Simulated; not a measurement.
The cell is BeZn3Te4, ordered on the zincblende lattice (P-43m) with 8 atoms a cell; cell and atoms were relaxed with r2SCAN. It is cubic, P-43m (No. 215); a = 6.002 Å in the conventional setting, 27.03 Å³ an atom. Be is surrounded by 4 Te at 2.49 Å; Te is surrounded by 1 Be at 2.49 Å and 3 Zn at 2.64 Å; Zn is surrounded by 4 Te at 2.64 Å.

```
CELL_PARAMETERS angstrom
6.00203 0.00000 0.00000
0.00000 6.00203 0.00000
0.00000 0.00000 6.00203
ATOMIC_POSITIONS crystal
Be 0.00000 0.00000 0.00000
Te 0.23933 0.23933 0.23933
Zn 0.50000 0.50000 0.00000
Te 0.76067 0.76067 0.23933
Zn 0.50000 0.00000 0.50000
Te 0.76067 0.23933 0.76067
Zn 0.00000 0.50000 0.50000
Te 0.23933 0.76067 0.76067
```

3 runs of a PAW code on this cell differ in the functional (and in the settings that go with it). Levels are in eV from each run's valence top; v1 is the last filled band, c1 the first empty one.

Run A, mean stress +1.2 GPa (compression positive):
```
point     v5     v3     v1    c1    c2    c3
    Γ  -2.13   0.00   0.00  1.73  2.05  2.05
    X  -2.75  -1.50  -1.15  2.62  2.78  3.65
    M  -2.53  -1.13  -0.62  2.83  3.51  3.51
    R  -0.80  -0.80  -0.72  1.84  1.84  1.84
```

Run B, mean stress +0.4 GPa (compression positive):
```
point     v5     v3     v1    c1    c2    c3
    Γ  -2.29   0.00   0.00  2.72  2.85  2.85
    X  -2.93  -1.60  -1.22  3.41  3.60  4.56
    M  -2.68  -1.20  -0.68  3.75  4.45  4.45
    R  -0.86  -0.86  -0.78  2.75  2.75  2.75
```

Run C, mean stress 0.0 GPa (compression positive):
```
point     v5     v3     v1    c1    c2    c3
    Γ  -2.20   0.00   0.00  2.30  2.37  2.37
    X  -2.78  -1.54  -1.18  2.95  3.11  4.09
    M  -2.59  -1.16  -0.64  3.26  3.93  3.93
    R  -0.82  -0.82  -0.74  2.29  2.29  2.29
```

**Question.** Match the runs to PBE, r2SCAN, HSE06.

**Answer.** A is PBE, B is HSE06, C is r2SCAN. In order of the gap: PBE 1.73, r2SCAN 2.29, HSE06 2.72 eV. The stress vanishes for r2SCAN, which relaxed the cell.

These are computed values for a spin-unpolarised cell that may be hypothetical; none is a measurement.

Spin-orbit coupling is left out, which matters wherever the heavy atoms make up the band edges.

The program warns that its thresholds are loose for a hybrid's stress.

The meshes of the hybrids are coarse, so their gaps aren't converged to the digits shown.

Wall-clock times with 8 atoms in the input: r2SCAN single point, 12 s on 2 threads; PBE band structure, 19 s on 2 threads; PBE relaxation, 27 s on 2 threads; r2SCAN relaxation, 40 s on 2 threads; HSE06 single point, 84 s on one NVIDIA H100 GPU, with 2 threads. They ran on 2 threads of AMD EPYC 7R13 (Zen 3), plus one NVIDIA H100 GPU for one of the runs. The times give a sense of scale, and aren't a controlled comparison. The hosts were shared with other jobs. The program was a development build.
